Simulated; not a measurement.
rocksalt-structured LuTe

**The experiment.** The Crystallography Open Database holds a cell as deposited of cubic LuTe (space group Fm-3m), temperature not stated (1964): a = 5.961 Å, 26.48 Å³/atom.

Level of theory: DFT, HSE06, scalar-relativistic, no spin polarisation; plane waves to 420 eV with PAW datasets, 6×6×6 k-mesh, Gaussian smearing of 0.05 eV; PAW files: the program's generated set soft_2.

Space group Fm-3m (No. 225). a = 6.026 Å, b = 6.026 Å, c = 6.026 Å, α = 90.00°, β = 90.00°, γ = 90.00°
```json
{"atom": "Lu", "site": "4b", "symmetry": "m-3m", "x": "0.5000", "y": "0.0000", "z": "0.0000"}
{"atom": "Te", "site": "4a", "symmetry": "m-3m", "x": "0.0000", "y": "0.0000", "z": "0.0000"}
```

The start was a prototype's sites filled with these elements; the Crystallography Open Database holds the compound in this structure.

The cell above was scaled in volume, its shape and atoms being fixed by the lattice's symmetry. Energies are counted from the cell above.

The volume is at zero pressure for this level.

```
V (Å³/atom)  ΔE (meV/atom)  P (GPa)
      26.25           10.5      3.2
      26.80            2.5      1.5
      27.35            0.0      0.0
      27.89            2.4     -1.4
      28.44            9.1     -2.6
```

(1) What do the points give for the equilibrium volume, the bulk modulus and its pressure derivative (third-order Birch–Murnaghan)?

Answer:

(1) V0 = 27.35 Å³/atom, B0 = 71 GPa, B0′ = 4.4.

B0·V0 = 71.5 GPa × 27.35 Å³ = 12.20 eV/atom sets the scale: near the minimum ΔE ≈ ½ B0 V0 x², with x = V/V0 − 1, and a pressure of 0.7 GPa squeezes the volume by about 1 %. At the ends of the curve: x = −4.0 % predicts 9.8 meV/atom and the run gives 10.5; x = +4.0 % predicts 9.8 meV/atom and the run gives 9.1. The curve is steeper than the parabola on the compressed side and flatter on the expanded side: the bulk modulus rises with pressure.

**Comparison.** The computed cell (6.026 Å, 27.35 Å³/atom) differs from the database's by +3.3 % in volume, about +1.1 % in length. The static lattice lacks zero-point motion and thermal expansion, roughly 0.6 to 1.6 % in volume at 300 K (room temperature assumed) by Grüneisen's rule, γ·3k_BT/(B0·V0) with γ of 1 to 2.5, so this level's own overestimate is larger than the figure, nearer 3.9 to 4.9 %.

No spin–orbit coupling, a notable omission for heavy elements. The cell is a metal with an odd number of electrons, and spin polarisation wasn't tried. Pressures of hybrids are less tightly converged. For a metal under a hybrid functional this mesh is coarse.

Timing: 5 of the runs behind this (HSE06 single point; inputs of 2 atoms) took 30 s to 3 min of wall time each (median 32 s), on 4 threads of Intel Xeon Platinum 8259CL (Skylake/Cascade Lake). Launch command: `dft run input.yaml --threads 4 --pin off --max-ram 8192MiB --backend cpu --events-out ev --progress --plain --runs-dir out`. The hosts were shared with other jobs. The program was a development build.
